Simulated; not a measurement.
AlCu:

```
CELL_PARAMETERS angstrom
0.00000 2.25677 2.25677
2.25677 0.00000 2.25677
2.25677 2.25677 0.00000
ATOMIC_POSITIONS crystal
Al 0.75000 0.75000 0.75000
Cu 0.00000 0.00000 0.00000
```

The cell was built by a generator and needn't be a form met in nature.

```yaml
Program: an electronic-structure code
Task: relaxation of cell and atoms
Functional: PBEsol0
Potentials_or_basis: built-in PAW
Cutoff: "420 eV (not typed: the program's choice for these potentials)"
k_mesh: 5 × 5 × 5
Occupations: fermi-dirac, width 0.05 eV
Spin: no spin polarisation
```

At the start: volume 11.49 Å³/atom.

Q: Where does the relaxation end?

A: It ends after 14 steps and the volume is 20.66 Å³/atom (+79.7 %); space group F-43m (No. 216, to 0.05 Å).

Step by step:
| step | energy change (eV) | largest force (eV/Å) | volume (Å³) |
| --- | --- | --- | --- |
| 1 | 0.0000 | 0.0000 | 22.99 |
| 2 | -1.7799 | 0.0000 | 26.52 |
| 3 | -2.8295 | 0.0000 | 30.39 |
| 4 | -3.3410 | 0.0000 | 34.73 |
| 5 | -3.3957 | 0.0000 | 36.91 |
| 6 | -3.3958 | 0.0000 | 36.82 |
| 7 | -3.5690 | 0.0000 | 36.82 |
| 8 | -3.6381 | 0.0000 | 38.74 |
| 9 | -3.6666 | 0.0000 | 40.92 |
| 10 | -3.6670 | 0.0000 | 41.34 |
| 11 | -3.6670 | 0.0000 | 41.38 |
| 12 | -3.6693 | 0.0000 | 41.38 |
| 13 | -3.6694 | 0.0000 | 41.31 |
| 14 | -3.6694 | 0.0000 | 41.31 |

Final structure:
```yaml
crystal:
  lattice:
    - [0.00000, 2.74381, 2.74381]
    - [2.74381, 0.00000, 2.74381]
    - [2.74381, 2.74381, 0.00000]
  atoms:
    - { symbol: Al, position: [0.75000, 0.75000, 0.75000] }
    - { symbol: Cu, position: [0.00000, 0.00000, 0.00000] }
```

Caveat: the k mesh is coarse (spacing up to 0.48 Å⁻¹), so the values aren't converged, least of all with exact exchange; the volume moved by over 15 %; the plane-wave basis is chosen anew once the cell has moved, so the energies of steps on either side of that aren't comparable; the PAW data sets come from PBE, with cores solved anew for the run's functional, which leaves a small shift of forces and pressure.

A run of the PBEsol0 cell relaxation behind this (2 atoms in its input) took 2.3 min on 2 threads of Arm Neoverse V1, with a peak memory of 0.85 GiB. Command: `dft run input.yaml --threads 2 --pin off --max-ram 5632MiB --backend cpu --events-out ev --progress --plain --runs-dir out`. The host was shared, and the program was a development build.
